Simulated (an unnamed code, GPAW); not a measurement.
# AgF with PBE in single-zeta orbitals from a Python script

These are simulated results from GPAW 26.7.0, not measurements. The cell was built from a prototype and was relaxed with r2SCAN in plane waves (unnamed code). Not every such cell is a known phase. All runs are without spin polarisation.

It is cubic, F-43m (No. 216); a = 5.348 Å in the conventional setting, 19.12 Å³ an atom. Ag has 4 F at 2.32 Å; F has 4 Ag at 2.32 Å.

The basis is minimal: single zeta, one radial function for each shell that the log's basis lists. It describes the filled bands fairly and the empty ones poorly.

The script, run.py:

```python
import json
from ase import Atoms
from gpaw import GPAW, PW, FermiDirac

atoms = Atoms(['Ag', 'F'],
              cell=[[0.0, 2.674181, 2.674181], [2.674181, 0.0, 2.674181], [2.674181, 2.674181, -0.0]],
              scaled_positions=[[-0.0, 0.0, 0.0], [0.25, 0.25, 0.25]],
              pbc=True)
calc = GPAW(mode='lcao', basis='sz(dzp)', h=0.2, xc='PBE', kpts={'size': (6, 6, 6), 'gamma': True},
            occupations=FermiDirac(0.02), maxiter=100, legacy_gpaw=True, txt='gpaw.txt')
atoms.calc = calc
res = {'energy': atoms.get_potential_energy(force_consistent=True)}
res['electrons'] = calc.get_number_of_electrons()
res['k'] = calc.get_ibz_k_points().tolist()
res['levels'] = [calc.get_eigenvalues(kpt=i).tolist() for i in range(len(res['k']))]
points = [[0.0, 0.0, 0.0], [-0.5, -0.5, 0.0], [-0.375, -0.375, 0.25], [-0.375, 0.0, 0.375], [0.0, 0.0, 0.5], [-0.5, -0.25, 0.25]]
bands = calc.fixed_density(kpts=points, symmetry='off', txt='bands.txt')
res['points'] = [bands.get_eigenvalues(kpt=i).tolist() for i in range(len(points))]
json.dump(res, open('results.json', 'w'))
print('free energy (eV):', round(res['energy'], 5))
```

Command: `python run.py`.

The log gpaw.txt, trimmed of paths, versions and times, then the last line on the terminal. An iter line gives the energy in eV and the logarithms of the changes of orbitals (plane waves alone) and density (c: converged):

```
___ ___ ___ _ _ _
 |   |   |_  | | | |

 | | | | | . | | | |

 |__ |  _|___|_____|  26.7.0
 |___|_|

Input parameters:
  basis: sz(dzp)
  h: 0.2
  kpts: {gamma: True,
         size: (6, 6, 6)}
  maxiter: 100
  mode: lcao
  occupations: {fixmagmom: False,
                name: fermi-dirac,
                width: 0.02}
  xc: PBE

System changes: positions, numbers, cell, pbc, initial_charges, initial_magmoms

Initialize ...

species:
  Ag:
    name:    Silver
    Z:       47.0
    valence: 17
    core:    30
    charge:  0.0  # [|e|]
    compensation charges:
      type: gauss
      rc: 0.40  # [Å]
      lmax: 2
    cutoffs:
      filter: 2.35  # [Å]
      core: 2.19  # [Å]
    projectors
    | kind |    occ | energy [eV] | rcut [Å] |

    |------|--------|-------------|----------|

    |   5s |  1.000 |      -4.401 |    1.286 |

    |   4p |  6.000 |     -58.577 |    1.328 |

    |   5p |  0.000 |      -0.738 |    1.328 |

    |   4d | 10.000 |      -7.446 |    1.180 |

    |    s |        |      22.811 |    1.286 |

    |    d |        |      19.766 |    1.180 |

    LCAO basis set for Ag:
      Name: sz(dzp)
      Number of radial functions: 4
      Number of spherical harmonics: 12
        l=0, rc=9.2812 Bohr: 5s-sz confined orbital
        l=1, rc=3.3750 Bohr: 4p-sz confined orbital
        l=1, rc=14.2344 Bohr: 5p-sz confined orbital
        l=2, rc=5.4531 Bohr: 4d-sz confined orbital
      Number of RI-basis functions 0

  F:
    name:    Fluorine
    Z:       9.0
    valence: 7
    core:    2
    charge:  0.0  # [|e|]
    compensation charges:
      type: gauss
      rc: 0.20  # [Å]
      lmax: 2
    cutoffs:
      filter: 1.14  # [Å]
      core: 0.74  # [Å]
    projectors
    | kind |    occ | energy [eV] | rcut [Å] |

    |------|--------|-------------|----------|

    |   2s |  2.000 |     -29.898 |    0.635 |

    |   2p |  5.000 |     -11.110 |    0.635 |

    |    s |        |      -2.687 |    0.635 |

    |    p |        |      16.102 |    0.635 |

    |    d |        |       0.000 |    0.635 |

    LCAO basis set for F:
      Name: sz(dzp)
      Number of radial functions: 2
      Number of spherical harmonics: 4
        l=0, rc=3.8594 Bohr: 2s-sz confined orbital
        l=1, rc=4.8750 Bohr: 2p-sz confined orbital
      Number of RI-basis functions 0

Reference energy: -147311.907139  # eV

Spin-paired calculation

Convergence criteria:
 Maximum [total energy] change in last 3 cyles: 0.0005 eV / valence electron
 Maximum integral of absolute [dens]ity change: 0.0001 electrons / valence electron
 Maximum integral of absolute [eigenst]ate change: 4e-08 eV^2 / valence electron
 Maximum number of scf [iter]ations: 100
 (Square brackets indicate name in SCF output, whereas a 'c' in
 the SCF output indicates the quantity has converged.)

Symmetries present (total): 24

  ( 1  0  0)  ( 1  0  0)  ( 1  0 -1)  ( 1  0 -1)  ( 1 -1  0)  ( 1 -1  0)
  ( 0  1  0)  ( 0  0  1)  ( 0  1 -1)  ( 0  0 -1)  ( 0 -1  1)  ( 0 -1  0)
  ( 0  0  1)  ( 0  1  0)  ( 0  0 -1)  ( 0  1 -1)  ( 0 -1  0)  ( 0 -1  1)

  ( 0  1  0)  ( 0  1  0)  ( 0  1 -1)  ( 0  1 -1)  ( 0  0  1)  ( 0  0  1)
  ( 1  0  0)  ( 0  0  1)  ( 1  0 -1)  ( 0  0 -1)  ( 1  0  0)  ( 0  1  0)
  ( 0  0  1)  ( 1  0  0)  ( 0  0 -1)  ( 1  0 -1)  ( 0  1  0)  ( 1  0  0)

  ( 0  0 -1)  ( 0  0 -1)  ( 0 -1  1)  ( 0 -1  1)  ( 0 -1  0)  ( 0 -1  0)
  ( 1  0 -1)  ( 0  1 -1)  ( 1 -1  0)  ( 0 -1  0)  ( 1 -1  0)  ( 0 -1  1)
  ( 0  1 -1)  ( 1  0 -1)  ( 0 -1  0)  ( 1 -1  0)  ( 0 -1  1)  ( 1 -1  0)

  (-1  1  0)  (-1  1  0)  (-1  0  1)  (-1  0  1)  (-1  0  0)  (-1  0  0)
  (-1  0  1)  (-1  0  0)  (-1  1  0)  (-1  0  0)  (-1  1  0)  (-1  0  1)
  (-1  0  0)  (-1  0  1)  (-1  0  0)  (-1  1  0)  (-1  0  1)  (-1  1  0)

216 k-points: 6 x 6 x 6 Monkhorst-Pack grid + [1/12,1/12,1/12]
16 k-points in the irreducible part of the Brillouin zone
       k-points in crystal coordinates                weights
   0:     0.00000000    0.00000000    0.00000000          1/216
   1:     0.16666667    0.16666667    0.00000000          6/216
   2:     0.16666667    0.16666667    0.16666667          8/216
   3:     0.33333333    0.16666667    0.16666667         12/216
   4:     0.33333333    0.33333333   -0.33333333         12/216
   5:     0.33333333    0.33333333    0.00000000          6/216
   6:     0.33333333    0.33333333    0.16666667         24/216
   7:     0.33333333    0.33333333    0.33333333          8/216
   8:     0.50000000    0.33333333   -0.33333333         24/216
   9:     0.50000000    0.33333333   -0.16666667         12/216
          ...
  15:     0.50000000    0.50000000    0.50000000          4/216

Wave functions: LCAO
  Diagonalizer: Serial LAPACK
  Atomic Correction: dense with blas
  Data-type: complex

Occupation numbers: Fermi-Dirac:
  width: 0.0200  # eV

Eigensolver
   LCAO using direct dense diagonalizer

Densities:
  Coarse grid: 16*16*16 grid
  Fine grid: 32*32*32 grid
  Total Charge: 0.000000

Density mixing:
  Method: separate
  Backend: msr1
  Linear mixing parameter: 0.05
  old densities: 10
  Width of damping distribution: 1.1
  Damping of long wavelength oscillations: 20

Hamiltonian:
  XC and Coulomb potentials evaluated on a 32*32*32 grid
  Using the PBE Exchange-Correlation functional
  Interpolation: tri-quintic (5. degree polynomial)
  Poisson solver: FastPoissonSolver using
    Stencil: 12*3+1=37 point O(h^6) finite-difference Laplacian
    FFT axes: [np.int64(0), np.int64(1), np.int64(2)]
    FST axes: []

XC parameters: PBE with 2 nearest neighbor stencil

Total number of cores used: 1

Number of atoms: 2
Number of atomic orbitals: 16
Number of bands in calculation: 16
Number of valence electrons: 24
Bands to converge: occupied
Positions:
   0 Ag     0.000000    0.000000    0.000000    ( 0.0000,  0.0000,  0.0000)
   1 F      1.337090    1.337090    1.337090    ( 0.0000,  0.0000,  0.0000)

Unit cell:
           periodic     x           y           z      points  spacing
  1. axis:    yes    0.000000    2.674181    2.674181    16     0.1930
  2. axis:    yes    2.674181    0.000000    2.674181    16     0.1930
  3. axis:    yes    2.674181    2.674181   -0.000000    16     0.1930

  Lengths:   3.781863   3.781863   3.781863
  Angles:   60.000000  60.000000  60.000000

Effective grid spacing dv^(1/3) = 0.2106

iter:   1    -4.949174        c
iter:   2    -4.920395        c -1.65
iter:   3    -4.856672        c -1.68
iter:   4    -4.859494        c -2.21
iter:   5    -4.859207c       c -2.84
iter:   6    -4.859195c       c -3.76
iter:   7    -4.859194c       c -4.23c

Converged after 7 iterations.

Energy contributions relative to reference atoms: (reference = -147311.907139)

Kinetic:        +20.885056
Potential:      -17.817630
External:        +0.000000
XC:              -8.693933
Entropy (-ST):   -0.000549
Local:           +0.767587
SIC:             +0.000000
--------------------------
Free energy:     -4.859469
Extrapolated:    -4.859194

Showing only first 2 kpts
 Kpt  Band  Eigenvalues  Occupancy
  0    10      1.83706    1.58896
  0    11      1.83706    1.58896
  0    12      1.84056    1.52889
  0    13     15.27455    0.00000

  1    10      1.66732    1.99989
  1    11      1.66928    1.99988
  1    12      2.91245    0.00000
  1    13     14.29654    0.00000

Fermi level: 1.86410

No gap
No difference between direct/indirect transitions

free energy (eV): -4.85947
```

The gap in the log is over the mesh alone; results.json adds the listed points. PBE in single-zeta orbitals gives no gap at the points read. On the same cell, plane-wave PBE (unnamed code, 8×8×8 k points and the special points) gives a gap of 0.07 eV and r2SCAN a gap of 0.41 eV; on shared hosts these took about 2.5 and 6.2 core-seconds on the 2-atom cell. Semilocal gaps usually lie below measured ones.

Spin-orbit coupling is left out.
